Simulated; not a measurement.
Theory: DFT PBE, scalar-relativistic, plane waves, PAW. Cutoff 420 eV, Γ-centred meshes of about 0.25 Å⁻¹ or finer for metals and 0.3 Å⁻¹ for insulators (2π included), Gaussian smearing. No spin polarisation.

Relaxed forms of PC5:

Cell 1.

```cif
data_structure
_symmetry_space_group_name_H-M 'P-31m'
_symmetry_Int_Tables_number 162
_cell_length_a 4.5254
_cell_length_b 4.5254
_cell_length_c 7.9083
_cell_angle_alpha 90.000
_cell_angle_beta 90.000
_cell_angle_gamma 120.000
_cell_volume 140.26
loop_
_atom_site_label
_atom_site_type_symbol
_atom_site_symmetry_multiplicity
_atom_site_Wyckoff_symbol
_atom_site_fract_x
_atom_site_fract_y
_atom_site_fract_z
_atom_site_occupancy
P1 P 2 e 0.00000 0.00000 0.35047 1
C1 C 4 h 0.66667 0.33333 0.27720 1
C2 C 6 k 0.63246 0.63246 0.28234 1
```

Cell 2.

```cif
data_structure
_symmetry_space_group_name_H-M 'R-3m:H'
_symmetry_Int_Tables_number 166
_cell_length_a 2.6456
_cell_length_b 2.6456
_cell_length_c 54.0033
_cell_angle_alpha 90.000
_cell_angle_beta 90.000
_cell_angle_gamma 120.000
_cell_volume 327.35
loop_
_atom_site_label
_atom_site_type_symbol
_atom_site_symmetry_multiplicity
_atom_site_Wyckoff_symbol
_atom_site_fract_x
_atom_site_fract_y
_atom_site_fract_z
_atom_site_occupancy
P1 P 6 c 0.00000 0.00000 0.89302 1
C1 C 6 c 0.33333 0.66667 0.93822 1
C2 C 6 c 0.33333 0.66667 0.90996 1
C3 C 6 c 0.66667 0.33333 0.97625 1
C4 C 6 c 0.66667 0.33333 0.94773 1
C5 C 6 c 0.33333 0.66667 0.68093 1
```

Question: How do gap and energy differ between these forms?

Answer: Gaps on the mesh: 1.61 eV for cell 2, none for cell 1. Lowest in energy is cell 1; cell 2 lies 35 meV/atom higher. The widest gap doesn't belong to the lowest form. Counting C atoms around P (those within 1.25 times the shortest such distance or 1.15 times the sum of covalent radii, 1.27 where that leaves under three): cell 1 (P-31m, 11.7 Å³/atom) has P 3 and P–P pairs (shortest 2.36 Å) and C–C nets (shortest 1.44 Å); cell 2 (R-3m, 9.1 Å³/atom) has P 3 and C–C nets (shortest 1.53 Å).

Gaps are read on each cell's k mesh and can be smaller between its points; Kohn–Sham gaps at this level usually fall short of measured ones, and a small gap can close altogether. Even the lowest cell shown lies +0.34 eV/atom against the elements' standard structures at this level. Weakly bound directions are ill-defined at this level, which has no dispersion term (P-31m, R-3m), and this can change margins and order among such cells. With atoms moved at random, cell 1 came back. Cell 2 had no clear such test and can be a saddle point. Some types were kept out of the candidates beforehand, so the set may lack a known form.

Wall times, where recorded: PBE cell relaxation (2 runs, 12 atoms), 55 s to 4.7 min each on one thread; PBE phonon run, 11 min on 3 threads. They ran on Arm Neoverse V1. Launch command of the longest: `dft run input.yaml --threads 3 --pin off --max-ram 7680MiB --backend cpu --events-out ev --progress --plain --runs-dir out`. Each time covers all that its run computed. The hosts were shared with other jobs. The program was a development build.
